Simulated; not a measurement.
Level of theory: DFT PBE, scalar-relativistic, plane waves, PAW. Settings: cutoff 420 eV, Γ-centred meshes spaced at most about 0.3 Å⁻¹ (2π included), Gaussian smearing. No spin polarisation in the final relaxations.

Each of these unrelaxed guesses is relaxed in cell and atoms within its symmetry. A guess keeps its type if space group and coordination stay and the shape of the cell changes little (axis ratios within about 15 %, angles within 6°); the volume may change.

1. MgSe

```
CELL_PARAMETERS angstrom
3.05410 0.00000 0.00000
0.00000 3.11211 0.00000
0.00000 0.00000 4.87711
ATOMIC_POSITIONS crystal
Mg 0.00000 0.00000 0.00000
Se 0.00000 0.50000 0.50000
```

2. TiOF2 (collinear spin from parallel moments)

```
CELL_PARAMETERS angstrom
3.87624 0.00000 0.00000
0.00000 3.87624 0.00000
0.00000 0.00000 3.83138
ATOMIC_POSITIONS crystal
Ti 0.00000 0.00000 0.95627
O 0.00000 0.00000 0.59734
F 0.50000 0.00000 0.97320
F 0.00000 0.50000 0.97320
```

Problem. Which keep their type?

Solution. Guess 2 keeps its type.

```
guess  kept  start group  end group  V start (Å³/atom)  V end  b/a and c/a, end over start  nearest neighbours start  nearest neighbours end
    1    no         Pmmm     P4/mmm               23.2   40.8                            -                Mg 8, Se 8              Mg 4, Se 4
    2   yes         P4mm       P4mm               14.4   14.8                   1.00, 0.99            F 2, O 1, Ti 1          F 2, O 1, Ti 1
```

Neighbours count within 15 % of an atom's shortest distance; end groups are read at 0.02 Å (0.05 Å in metals).

Weakly bound directions are ill-defined at this level, which has no dispersion term (MgSe P4/mmm). Cells relaxed within their symmetry can be saddle points.

Timing: of two of the runs behind this (PBE cell relaxation; inputs of 2 to 4 atoms), the shorter needed 2.6 s of wall time and the longer 23 s, on one thread of AMD EPYC 9R45 (Zen 5) or Intel Xeon Platinum 8488C (Sapphire Rapids). Launch command: `dft run input.yaml --threads 1 --pin off --max-ram 2560MiB --backend cpu --events-out ev --progress --plain --runs-dir out`. The hosts were shared with other jobs. The program was a development build.
